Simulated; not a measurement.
Crystal: TiS.

```
CELL_PARAMETERS angstrom
0.00000 2.96096 2.96096
2.96096 0.00000 2.96096
2.96096 2.96096 0.00000
ATOMIC_POSITIONS crystal
Ti 0.00000 0.00000 0.00000
S 0.25000 0.25000 0.25000
```

The cell comes from a database or a generator and needn't be the stable form of this composition.

Program: an electronic-structure code. Alike in all runs: task single point; potentials or basis built-in PAW; cell as given; k mesh 6 × 6 × 6; cutoff (eV) 420; smearing gaussian 0.05 eV.

**Question.** Order these runs on this cell by their pressure, lowest first.
A. level LDA+U; spin collinear, random start; U Ti d U = 2 eV
B. level PBE+U; spin non-collinear, random start, SOC; U Ti d U = 2 eV
C. level PBE+U; spin collinear, ferromagnetic start; U Ti d U = 6 eV

**Answer.** A (-7.3 GPa), B (-2.6 GPa), C (2.7 GPa).

Caveats: the magnetic or orbital state may not be the lowest; moments are unreliable in this version under spin-orbit coupling with a hybrid or U, so they aren't listed (some runs); the thresholds are loose for stress (some runs); the PAW data sets come from PBE, with cores solved anew for the run's functional, which leaves a small shift of forces and pressure (some runs).

Wall time of the runs with 2 atoms in the input: PBE+U single point, 5.6 s; LDA+U single point, 7.6 s; PBE+U single point with spin-orbit coupling, 43 s. They ran on 2 threads of Intel Xeon Platinum 8223CL (Skylake/Cascade Lake). This isn't a like-for-like benchmark. The hosts were shared with other jobs. The program was a development build.
